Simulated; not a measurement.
Computed with DFT PBE, scalar-relativistic, plane waves, PAW. Cutoff 420 eV, Γ-centred meshes of about 0.25 Å⁻¹ or finer for metals and 0.3 Å⁻¹ for insulators (2π included), Gaussian smearing. No spin polarisation.

All energies are static (0 K, no zero-point motion).

Two forms of B4PdRu2 were relaxed alike.

1.

```xyz
7
Lattice="-2.4750 2.4750 2.7663 2.4750 -2.4750 2.7663 2.4750 2.4750 -2.7663" Properties=species:S:1:pos:R:3 pbc="T T T"
B     1.6006    1.6006    0.0000
B     0.8745   -0.8745    2.7663
B     0.8745    0.8745    2.7663
B    -0.8745    0.8745    2.7663
Ru    0.0000    2.4750    1.3831
Ru    2.4750    0.0000    1.3831
Pd    0.0000    0.0000    0.0000
```

2.

```xyz
7
Lattice="-1.5448 1.6630 6.4429 1.5448 -1.6630 6.4429 1.5448 1.6630 -6.4429" Properties=species:S:1:pos:R:3 pbc="T T T"
B     0.0000    1.6630    0.8451
B     1.5448    0.0000    5.5441
B     0.0000    0.0000    4.6230
B     0.0000    0.0000    8.2781
Ru    0.0000    0.0000   10.5533
Ru    0.0000    1.6630    6.4014
Pd    0.0000    0.0000    2.4123
```

Question: Which is lower in energy, and by how much?

Answer: Cell 1 is lower, by 18 meV/atom. Cell 1 has space group I4/mmm (No. 139), 9.7 Å³/atom and no gap on its mesh; cell 2 has space group Imm2 (No. 44), 9.5 Å³/atom and no gap. Counting B atoms around Pd and Ru (those within 1.25 times the shortest such distance or 1.15 times the sum of covalent radii; a slash parts the counts of unlike sites), cell 1 has Ru 8, Pd 4 and cell 2 has Ru 7/12, Pd 7. Cell 1 holds B–B units of three or more atoms (shortest 1.75 Å); cell 2 holds B–B chains (shortest 1.74 Å). Both come from trial cells of a structure search, whose lowest cell (P3m1, 10.0 Å³/atom) lies 65 meV/atom below the lower of the two.

The k mesh leaves some 4 meV/atom of noise in the energy of each metallic cell. Trial moments fell under 0.15 μB along the way in I4/mmm and Imm2; another start might hold them. With atoms moved at random, cell 1 came back. Cell 2 had no clear such test and can be a saddle point. Some structure types and database cells were kept out of the candidates from the start, so a known form may be missing.

Wall-clock times with 7 atoms in the input, where recorded: PBE single point (2 runs), 14 to 89 s each; PBE cell relaxation (3 runs), 52 s to 8.2 min each. They ran on one thread of Intel Xeon Platinum 8375C (Ice Lake). Launch command: `dft run input.yaml --threads 1 --pin off --max-ram 2560MiB --backend cpu --events-out ev --progress --plain --runs-dir out`. Each time covers all that its run computed. The hosts were shared, so the times are rough. The program was a development build.
